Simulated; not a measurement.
## Calculated ³³S NMR of the central transition for SnS2 under strain

Cell: an entry of the Crystallography Open Database (COD), relaxed with PBE at fixed cell and then changed (z compressed by 2 %, ions relaxed).

```
Sn S
1.0
     3.60500    0.00000    0.00000
    -1.80250    3.12202    0.00000
     0.00000    0.00000    5.35080
Sn S
1 2
Cartesian
  0.0000 0.0000 0.0000
  1.8025 1.0407 3.8769
  0.0000 2.0813 1.4739
```

Atoms are numbered from 1 in the order listed; like atoms form one site, named after its first atom.

All values are calculated (DFT, PBE, plane waves and PAW, scalar-relativistic, 420 eV cutoff, Γ-centred 14×14×8 k-points, Fermi–Dirac smearing 0.02 eV), not measured.

³³S has I = 3/2 and Q = -69.40 mb (Pyykkö 2018); at 14.1 T its Larmor frequency is ν₀ = 46.1 MHz. Only the quadrupole interaction is simulated: positions count from each site's isotropic chemical shift, and shift anisotropy, dipolar and J coupling are left out.

Simulated pattern of one S site (static powder, Gaussian broadening 2 kHz):

(offset (kHz), height): (-69.6, 0), (-64.7, 95), (-59.9, 100), (-55.1, 65), (-50.2, 53), (-45.4, 46), (-40.6, 42), (-35.7, 40), (-30.9, 37), (-26.1, 36), (-21.2, 35), (-16.4, 35), (-11.6, 34), (-6.7, 34), (-1.9, 33), (2.9, 27), (7.7, 28), (12.6, 30), (17.4, 33), (22.2, 37), (27.1, 46), (31.9, 71), (36.7, 67), (41.6, 0)

Task: Which |C_Q| and η does the pattern imply?

Result: The pattern spans 100.0 kHz before broadening and its centre of gravity is at -19.2 kHz, which fixes P_Q; the places of the horns and steps fix η. That gives P_Q = 5.95 MHz, |C_Q| = 5.95 MHz and η = 0.00. The sign of C_Q can't be read from the pattern.

An axis of threefold or higher order runs through S, so V_zz lies along it and η is zero.

Without spin–orbit coupling (the program notes it for Sn) the gradients can shift by some per cent, and by up to a factor of two, as the program warns. At this changed cell the PBE pressure is 9 GPa.

Time and hardware: the run behind this (3 atoms in its input) took 14 s of wall time on one thread of Intel Xeon 6975P-C (Granite Rapids), with a peak memory of 0.56 GiB. The command was `dft run input.yaml --threads 1 --pin off --max-ram 3072MiB --backend cpu --events-out ev --progress --plain --runs-dir out`. The host was shared, so the time is rough. The program was a development build.
